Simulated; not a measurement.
Relaxing chromium (A15)

Method: DFT, LDA (PW92), plane waves (420 eV) with PAW, scalar-relativistic. The PAW files were generated under PBE, with cores re-solved for the functional.

k-point mesh 6×6×6, Fermi-Dirac smearing 0.1 eV, no spin polarisation. Cell and atoms relax.

Starting structure:

```cif
data_structure
_symmetry_space_group_name_H-M 'P 1'
_symmetry_Int_Tables_number 1
_cell_length_a 4.5779
_cell_length_b 4.5779
_cell_length_c 4.5779
_cell_angle_alpha 90.000
_cell_angle_beta 90.000
_cell_angle_gamma 90.000
_cell_volume 95.94
loop_
_atom_site_label
_atom_site_type_symbol
_atom_site_fract_x
_atom_site_fract_y
_atom_site_fract_z
_atom_site_occupancy
Cr1 Cr 0.00000 0.00000 0.00000 1
Cr2 Cr 0.50000 0.50000 0.50000 1
Cr3 Cr 0.25000 0.00000 0.50000 1
Cr4 Cr 0.75000 0.00000 0.50000 1
Cr5 Cr 0.50000 0.25000 0.00000 1
Cr6 Cr 0.50000 0.75000 0.00000 1
Cr7 Cr 0.00000 0.50000 0.25000 1
Cr8 Cr 0.00000 0.50000 0.75000 1
```

Task: The pressure at the start is -21.1 GPa. By how much does the volume change?

Result: From 11.99 to 11.00 Å³ per atom, -8.3 %. The final cell has a = 4.448 Å.

Task: How much energy does the relaxation gain?

Result: 70.7 meV per atom.

Path of the relaxation (the plane waves are chosen anew near the end, which can shift the energy a little):

```
step  E − E(final) (meV/atom)  V (Å³/atom)  P (GPa)  max force (eV/Å)
   0                    70.67       11.993   -21.11             0.000
   1                    -0.21       11.064    -1.62             0.000
   2                    -0.59       10.993     0.24             0.000
   3                    -0.59       11.002     0.00             0.000
   4                    -0.01       11.002    -0.12             0.000
   5                    -0.02       10.998     0.00             0.000
   6                     0.00       10.998     0.00             0.000
```

Spin polarisation is off here; a magnetic state may lie lower.

The run behind this (8 atoms in its input) took 44 s of wall time on 2 threads (processor not recorded). The program was a development build.
